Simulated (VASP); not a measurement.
# BP: convergence, band structure

BP, F-43m (no. 216), 2 atoms in the cell. TB-mBJ; PAW potentials P, B (PBE set). VASP 6.6.1.

Wanted: band energies at the path's corners within 0.02 eV; gap on the path within 0.01 eV.

What the run is for: bands; Route: KPOINTS_OPT.

Caution: the series after EDIFF ran at its loose choice, so their scatter is partly unfinished convergence.

Band energies at the path's corners: the two highest filled and two next bands alone, counted from the valence top.

POSCAR:
```
BP
1.0
    0.0000000000      2.2690000000      2.2690000000
    2.2690000000      0.0000000000      2.2690000000
    2.2690000000      2.2690000000      0.0000000000
P B
1 1
Direct
    0.7500000000      0.7500000000      0.7500000000
    0.0000000000      0.0000000000      0.0000000000
```

The series start from Plane-wave cutoff (eV): 370; k-point mesh: 7 × 7 × 7; k points a path segment: 12; Electronic threshold (eV): 1e-6; Bands in all (NBANDS): 16; Aspherical gradient terms in the spheres (LASPH): yes. Each series keeps the choices made before it, and each single choice may use up half of a tolerance. Times cover all steps of a run.

## Plane-wave cutoff (eV)

| Plane-wave cutoff (eV) | Band energies at the path's corners, largest deviation (eV) | Gap on the path (eV) | Time (s) |
|---|---|---|---|
| 260 | 0.029 | 2.057 | 12 |
| 320 | 0.009 | 2.074 | 14 |
| 370 | 0.004 | 2.078 | 14 |
| 420 | 0.001 | 2.080 | 16 |
| 510 (reference) | 0.000 | 2.081 | 17 |

Chosen: 370, the loosest value from which every tighter one stays within half of the tolerance.

## k-point mesh

| k-point mesh | Band energies at the path's corners, largest deviation (eV) | Gap on the path (eV) |
|---|---|---|
| 3 × 3 × 3 | 0.110 | 2.174 |
| 4 × 4 × 4 | 0.037 | 2.109 |
| 5 × 5 × 5 | 0.013 | 2.088 |
| 7 × 7 × 7 | 0.002 | 2.078 |
| 8 × 8 × 8 | 0.001 | 2.077 |
| 10 × 10 × 10 | 0.000 | 2.076 |
| 13 × 13 × 13 (reference) | 0.000 | 2.076 |

Chosen: 7 × 7 × 7.

## k points a path segment

| k points a path segment | Band energies at the path's corners, largest deviation (eV) | Gap on the path (eV) |
|---|---|---|
| 5 | 0.000 | 2.110 |
| 8 | 0.000 | 2.084 |
| 12 | 0.000 | 2.078 |
| 20 | 0.000 | 2.080 |
| 32 (reference) | 0.000 | 2.079 |

Chosen: 12.

## Electronic threshold (eV)

| Electronic threshold (eV) | Band energies at the path's corners, largest deviation (eV) | Gap on the path (eV) |
|---|---|---|
| 0.001 | 0.003 | 2.077 |
| 0.0001 | 0.000 | 2.078 |
| 1e-5 | 0.000 | 2.078 |
| 1e-6 | 0.000 | 2.078 |
| 1e-7 (reference) | 0.000 | 2.078 |

Chosen: 0.001.

## Bands in all (NBANDS)

| Bands in all (NBANDS) | Band energies at the path's corners, largest deviation (eV) | Gap on the path (eV) | Time (s) |
|---|---|---|---|
| 6 | 0.010 | 2.077 | 5.5 |
| 7 | 0.006 | 2.077 | 6.2 |
| 8 | 0.004 | 2.079 | 6.7 |
| 10 | 0.005 | 2.078 | 6.7 |
| 16 | 0.006 | 2.077 | 9.2 |
| 26 (reference) | 0.000 | 2.073 | 12 |

Chosen: 16.

All of these runs have EDIFF = 0.001, as chosen above, so part of the differences may be unfinished self-consistency or another electronic state.

## Aspherical gradient terms in the spheres (LASPH)

| Aspherical gradient terms in the spheres (LASPH) | Band energies at the path's corners, largest deviation (eV) | Gap on the path (eV) | Time (s) |
|---|---|---|---|
| yes | 0.000 | 2.077 | 9.2 |
| no | 0.000 | 2.077 | 7.3 |

Chosen: yes; no other choice that stays within half of the tolerance saves 30 % of the time.

## All choices together

| Input | Band energies at the path's corners, largest deviation (eV) | Gap on the path (eV) |
|---|---|---|
| the program's defaults (naive) | 0.008 | 2.083 |
| chosen settings | 0.004 | 2.077 |
| reference settings throughout | 0.000 | 2.081 |

The tolerance is met.

## The input

INCAR.step1:
```
SYSTEM = BP
ISMEAR   = 0              ! smearing method
SIGMA    = 0.03           ! smearing width, eV
LWAVE    = .True.         ! write WAVECAR
LCHARG   = .False.        ! write CHGCAR
NBANDS   = 16             ! bands
PREC     = Accurate       ! precision mode
LASPH    = .True.         ! aspherical terms in the spheres
LREAL    = .False.        ! projectors in reciprocal space
ALGO     = Normal         ! electronic algorithm
EDIFF    = 0.001          ! SCF threshold, eV
NELM     = 120            ! most SCF steps
GGA_COMPAT= .False.      
ENCUT    = 370            ! plane-wave cutoff, eV
EFERMI   = MIDGAP       
GGA      = PE             ! functional
```

INCAR.step2, as INCAR.step1 but for:
```
- LWAVE = .True.
- GGA = PE
+ METAGGA = MBJ
+ LWAVE = .False.
+ LMIXTAU = .True.
+ ISTART = 1
```

KPOINTS:
```
Automatic mesh
0
Gamma
  7 7 7
  0 0 0
```

KPOINTS_OPT:
```
path GXWKGLUWLK,UX
12
line-mode
reciprocal
 0.0000000000  0.0000000000  0.0000000000  G
 0.5000000000  0.0000000000  0.5000000000  X

 0.5000000000  0.0000000000  0.5000000000  X
 0.5000000000  0.2500000000  0.7500000000  W

 0.5000000000  0.2500000000  0.7500000000  W
 0.3750000000  0.3750000000  0.7500000000  K

 0.3750000000  0.3750000000  0.7500000000  K
 0.0000000000  0.0000000000  0.0000000000  G

 0.0000000000  0.0000000000  0.0000000000  G
 0.5000000000  0.5000000000  0.5000000000  L

 0.5000000000  0.5000000000  0.5000000000  L
 0.6250000000  0.2500000000  0.6250000000  U

 0.6250000000  0.2500000000  0.6250000000  U
 0.5000000000  0.2500000000  0.7500000000  W

 0.5000000000  0.2500000000  0.7500000000  W
 0.5000000000  0.5000000000  0.5000000000  L

 0.5000000000  0.5000000000  0.5000000000  L
 0.3750000000  0.3750000000  0.7500000000  K

 0.6250000000  0.2500000000  0.6250000000  U
 0.5000000000  0.0000000000  0.5000000000  X
```

Commands (each step's output is kept before the next begins):
```
cat potpaw_PBE.64/P/POTCAR potpaw_PBE.64/B/POTCAR > POTCAR
cp INCAR.step1 INCAR
mpirun -np 1 vasp_std > vasp.out
cp INCAR.step2 INCAR
mpirun -np 1 vasp_std > vasp.out
```

The naive input happens to agree within the tolerance here, in 3.4 s.

Limits: 12 points a segment give these numbers, but are too few to draw the bands.

The chosen input took VASP 6.6.1 9.2 s on 1 core (Intel Xeon 6975P-C (Granite Rapids)), a shared host.

## An input that fails: too few bands

VASP's message: The number of bands is not sufficient to hold all electrons. I am sorry, but this calculation does not make sense. If you want to calculate only selected states, you need to set either EFERMI or EREF. EREF specifies around which energy states are supposed to be calculated. I found NBANDS = 3, NELECT = ….

Changes against the starting input:
```
- NBANDS = 16
- NELM = 120
+ NBANDS = 3
+ NELM = 64
```
